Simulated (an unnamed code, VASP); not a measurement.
## One calculation of Cr, two programs

File POSCAR:

```
Cr
1.0
    2.5424558388      0.0000000000      0.0000000000
   -1.2712279194      2.2018313444      0.0000000000
    0.0000000000      0.0000000000      2.3756071744
Cr
1
Direct
    0.0000000000      0.0000000000      0.0000000000
```

INCAR.step1

```
ALGO     = Normal         # electronic algorithm
EDIFF    = 1E-4           # SCF threshold, eV
ENCUT    = 600            # plane-wave cutoff, eV
GGA      = PE             # functional
ISMEAR   = 0              # smearing method
LASPH    = T              # aspherical terms in the spheres
LCHARG   = F              # write CHGCAR
LREAL    = F              # projectors in reciprocal space
LWAVE    = T              # write WAVECAR
NELM     = 100            # most SCF steps
PREC     = Accurate       # precision mode
SIGMA    = 0.1            # smearing width, eV
```

File INCAR.step2:

```
ALGO     = Normal         # electronic algorithm
EDIFF    = 1E-6           # SCF threshold, eV
EDIFFG   = -0.04          # ionic threshold
ENCUT    = 600            # plane-wave cutoff, eV
IBRION   = 2              # ionic algorithm
ISIF     = 3              # what is computed and relaxed
ISMEAR   = 0              # smearing method
ISTART   = 1            
LASPH    = T              # aspherical terms in the spheres
LCHARG   = F              # write CHGCAR
LMIXTAU  = T            
LREAL    = F              # projectors in reciprocal space
LWAVE    = F              # write WAVECAR
METAGGA  = R2SCAN         # meta-GGA
NELM     = 100            # most SCF steps
NSW      = 90             # ionic steps
PREC     = Accurate       # precision mode
SIGMA    = 0.1            # smearing width, eV
```

The input KPOINTS:

```
k-points
0
Gamma
  9 9 8
```

Input for the unnamed code:

```yaml
crystal:
  lattice:
    - [2.5424558388, 0.0, 0.0]
    - [-1.2712279194, 2.2018313444, 0.0]
    - [0.0, 0.0, 2.3756071744]
  atoms:
    - { symbol: Cr, position: [0.0, 0.0, 0.0] }
basis:
  ecutwfc: 500
kpoints:
  mp_grid: { grid: [9, 9, 8] }
hamiltonian:
  xc: r2scan
scf:
  occupations: { method: gaussian, width: 0.1 }
  lower_state_search: "off"
output:
  forces: true
  stress: true
  eigenvalues: true
relax:
  adjacent_minimum: "off"
  f_tol: 0.04
  max_steps: 70
  cell: { stress_tol: 0.4 }
```

Alike in both runs: task relaxation of cell and atoms; functional r2SCAN; k mesh 9 × 9 × 8; occupations gaussian, width 0.1 eV; no spin polarisation.

```csv
,VASP,unnamed code
version,VASP 6.6.1,unnamed code
potentials or method,"VASP PAW PBE potentials, release 64 (Cr_pv)","scalar-relativistic, plane waves, PAW"
plane-wave cutoff (eV),600,500
valence electrons in the cell,12,14
```

|  | VASP | unnamed code | unnamed code less VASP |
| --- | --- | --- | --- |
| gap on the k mesh at the Fermi level, each at its own relaxed structure (eV) | none | none | - |
| relaxed volume (Å³/atom) | 12.19 | 12.15 | -0.035 |
| relaxed cell length with the largest relative difference (Å) | 2.310 | 2.307 | -0.0027 |
| energy change over the relaxation (meV/atom) | -62 | -64 | -2.8 |

A gap of «none» marks a metal or a gap that the smearing closes. The two sets of potentials don't hold the same shells in valence.

Caveats: the PAW data sets were made with another functional, which shifts forces and pressure a little (VASP); the run has no spin polarisation. Spin polarisation is off, so any magnetic state and its effect on volume and gap are missing.
